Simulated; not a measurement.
Level of theory: DFT PBE, scalar-relativistic, plane waves, PAW. All cells share a 420 eV cutoff and Γ-centred k meshes spaced at most about 0.3 Å⁻¹ (about 0.25 or finer for metals, 2π included). Collinear spin in cells that started with moments and kept them past the coarse steps, no spin elsewhere.

Each of these unrelaxed guesses is relaxed in cell and atoms within its symmetry. A guess keeps its type if space group and coordination stay and the shape of the cell changes little (axis ratios within about 15 %, angles within 6°); the volume may change.

1. AlIn2Sb2As

Space group P-3m1 (No. 164). a = 4.492 Å, b = 4.492 Å, c = 7.542 Å, α = 90.00°, β = 90.00°, γ = 120.00°
```tsv
atom	site	symmetry	x	y	z
Al	1a	-3m.	0.0000	0.0000	0.0000
In	2d	3m.	0.3333	0.6667	0.3394
Sb	2d	3m.	0.3333	0.6667	0.7312
As	1b	-3m.	0.0000	0.0000	0.5000
```

2. K2FeO3 (collinear spin from parallel moments)

Space group P6/mmm (No. 191). a = 5.987 Å, b = 5.987 Å, c = 3.472 Å, α = 90.00°, β = 90.00°, γ = 120.00°
```csv
atom,site,symmetry,x,y,z
K,2d,-6m2,0.6667,0.3333,0.5000
Fe,1b,6/mmm,0.0000,0.0000,0.5000
O,3f,mmm,0.0000,0.5000,0.0000
```

3. Zn2GeN

Space group P4/mmm (No. 123). a = 3.558 Å, b = 3.558 Å, c = 5.037 Å, α = 90.00°, β = 90.00°, γ = 90.00°
```tsv
atom	site	symmetry	x	y	z
Zn	1b	4/mmm	0.0000	0.0000	0.5000
Zn	1c	4/mmm	0.5000	0.5000	0.0000
Ge	1d	4/mmm	0.5000	0.5000	0.5000
N	1a	4/mmm	0.0000	0.0000	0.0000
```

4. ZnCd3O4

Space group P-4m2 (No. 115). a = 3.516 Å, b = 3.516 Å, c = 9.944 Å, α = 90.00°, β = 90.00°, γ = 90.00°
```
atom  site  symmetry       x       y       z
  Zn    1d      -4m2  0.0000  0.0000  0.5000
  Cd    1a      -4m2  0.0000  0.0000  0.0000
  Cd    2f      2mm. 0.5000  0.5000  0.2500
   O    2g      2mm. 0.5000  0.0000  0.1250
   O    2g      2mm. 0.0000  0.5000  0.3750
```

Task: Which guesses survive the relaxation?

Result: Guesses 2, 3 and 4 keep their type.

```tsv
guess	kept	start group	end group	V start (Å³/atom)	V end	b/a and c/a, end over start	nearest neighbours start	nearest neighbours end
1	no	P-3m1	P6/mmm	22.0	25.2	-	Al 14, As 12, In 7, Sb 4	Al 8, As 8, In 8, Sb 8
2	yes	P6/mmm	P6/mmm	18.0	20.9	1.00, 1.05	Fe 20, K 6, O 4	Fe 20, K 6, O 4
3	yes	P4/mmm	P4/mmm	15.9	14.7	1.00, 0.99	Ge 6, N 6, Zn 6	Ge 6, N 6, Zn 6
4	yes	P-4m2	P-4m2	15.4	15.6	1.00, 1.02	Cd 4, O 4, Zn 4	Cd 4, O 4, Zn 4
```

Neighbours count within 15 % of an atom's shortest distance; end groups are read at 0.02 Å (0.05 Å in metals).

These runs have no spin–orbit coupling, which can matter for Sb. In Zn2GeN P4/mmm an odd number of electrons in the primitive cell allows no gap without spin; a larger cell or a magnetic state could open one. No Hubbard U is applied to the 3d shell of Fe. The magnetic state reached may not be the lowest. Cells relaxed within their symmetry can be saddle points.

Run times: 4 of the runs behind this (PBE cell relaxation; inputs of 4 to 8 atoms) took 1.8 to 4.4 min of wall time each, on one thread of various Arm Neoverse and Intel Xeon processors. Launch command: `dft run input.yaml --threads 1 --pin off --max-ram 2560MiB --backend cpu --events-out ev --progress --plain --runs-dir out`. The hosts were shared, so the times are rough. The program was a development build.
